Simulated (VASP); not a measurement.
# Si: convergence, ion-clamped dielectric tensor

Si, Fd-3m (no. 227), 2 atoms in the cell. PBE, ion-clamped dielectric tensor and Born charges; PAW potentials Si (PBE set). VASP 6.6.1.

Wanted: ion-clamped dielectric constant, mean within 1 %; Born charges within 0.02 e.

Geometry: relaxed with this functional.

POSCAR:
```
Si
1.0
    0.0000000000      2.7342289917      2.7342289917
    2.7342289917      0.0000000000      2.7342289917
    2.7342289917      2.7342289917      0.0000000000
Si
2
Direct
    0.5000000000      0.5000000000      0.5000000000
    0.7500000000      0.7500000000      0.7500000000
```

The series start from k mesh: 8x8x8; Plane-wave cutoff (eV): 320; Precision mode: Accurate; Method: perturbation theory (LEPSILON); Bands in all (NBANDS): default. Each series keeps the choices made before it, and each single choice may use up half of a tolerance.

## k mesh

| k mesh | Ion-clamped dielectric constant, mean | Born charges, largest deviation (e) | SCF iterations | Time (s) |
|---|---|---|---|---|
| 4x4x4 | 23.8 | 0.000 | 104 | 9.5 |
| 6x6x6 | 16.39 | 0.000 | 108 | 14 |
| 8x8x8 | 14.13 | 0.000 | 112 | 21 |
| 10x10x10 | 13.37 | 0.000 | 109 | 30 |
| 12x12x12 | 13.11 | 0.000 | 111 | 43 |
| 16x16x16 (reference) | 12.98 | 0.000 | 110 | 84 |

## Plane-wave cutoff (eV)

| Plane-wave cutoff (eV) | Ion-clamped dielectric constant, mean | Born charges, largest deviation (e) | SCF iterations | Time (s) |
|---|---|---|---|---|
| 200 | 12.91 | 0.000 | 102 | 41 |
| 240 | 12.95 | 0.000 | 108 | 54 |
| 280 | 12.97 | 0.000 | 107 | 82 |
| 320 | 12.98 | 0.000 | 110 | 84 |
| 390 (reference) | 12.99 | 0.000 | 106 | 136 |

## Precision mode

| Precision mode | Ion-clamped dielectric constant, mean | Born charges, largest deviation (e) | SCF iterations | Time (s) |
|---|---|---|---|---|
| Accurate | 12.95 | 0.000 | 108 | 54 |
| Normal | 12.95 | 0.000 | 106 | 31 |
| Single | 12.95 | 0.000 | 107 | 53 |

## Method

| Method | Ion-clamped dielectric constant, mean | Born charges, largest deviation (e) | SCF iterations | Time (s) |
|---|---|---|---|---|
| perturbation theory (LEPSILON) | 12.95 | 0.000 | 106 | 31 |
| LEPSILON with LPEAD | 12.93 | 0.000 | 70 | 29 |
| LEPSILON with LPEAD, IPEAD 2 | 12.87 | 0.000 | 70 | 28 |
| finite field 0.01 eV/A | 12.96 | 0.000 | 71 | 1224 |

## Empty bands

| Empty bands | Ion-clamped dielectric constant, mean | Born charges, largest deviation (e) | SCF iterations | Time (s) |
|---|---|---|---|---|
| default | 12.95 | 0.000 | 106 | 31 |
| one | 12.95 | 0.000 | 113 | 21 |
| many | 12.95 | 0.000 | 97 | 65 |

## Question

The rows run from the loosest to the tightest (no order: precision mode, method, empty bands). For each series: choose the loosest value from which every tighter one stays within half of the tolerance; where there is no order, keep the first row unless others stay within half of the tolerance and take at least 30 % less time, and then take the fastest.

## Answer

- k mesh: 16x16x16, the tightest run, since the next looser one is off by more than half of the tolerance (convergence isn't shown beyond it)
- Plane-wave cutoff (eV): 240
- Precision mode: Normal
- Method: perturbation theory (LEPSILON)
- Empty bands: one

## All choices together

| Input | Ion-clamped dielectric constant, mean | Born charges, largest deviation (e) | Time (s) |
|---|---|---|---|
| program defaults, k mesh 4x4x4 (naive) | 23.76 | 0.000 | 2.5 |
| chosen settings | 12.95 | 0.000 | 21 |
| reference settings throughout | 12.99 | 0.000 | 136 |

The chosen settings stay within the tolerance of the reference run, but the reference itself isn't shown to be converged in: k mesh.

## The input

INCAR:
```
SYSTEM = Si
PREC = Normal
ENCUT = 240
EDIFF = 1E-8
ISMEAR = 0
SIGMA = 0.02
LREAL = .FALSE.
LASPH = .TRUE.
ALGO = Normal
NELM = 120
LWAVE = .FALSE.
LCHARG = .FALSE.
GGA = PE
LEPSILON = .TRUE.
KPAR = 2
NBANDS = 5
```

KPOINTS:
```
Automatic mesh
0
Gamma
  16 16 16
  0 0 0
```

Commands:
```
cat potpaw_PBE.64/Si/POTCAR > POTCAR
mpirun -np 2 vasp_std > vasp.out
```

Limits: the cell was relaxed beforehand at a higher cutoff and on a dense mesh; whether these settings would do for relaxing it wasn't tried.

The chosen input took VASP 6.6.1 21 s on 2 cores (AMD EPYC 9R45 (Zen 5)), a shared host.

## An input that fails: one k point for a small cell

It runs to its end, but against the unchanged starting input it is off by 1078 % in the ion-clamped dielectric constant, mean, 0.000 e in the Born charges.

k mesh: 8 × 8 × 8 becomes 1 × 1 × 1.

Changes against the starting input:
```
- KPAR = 2
+ KPAR = 1
```
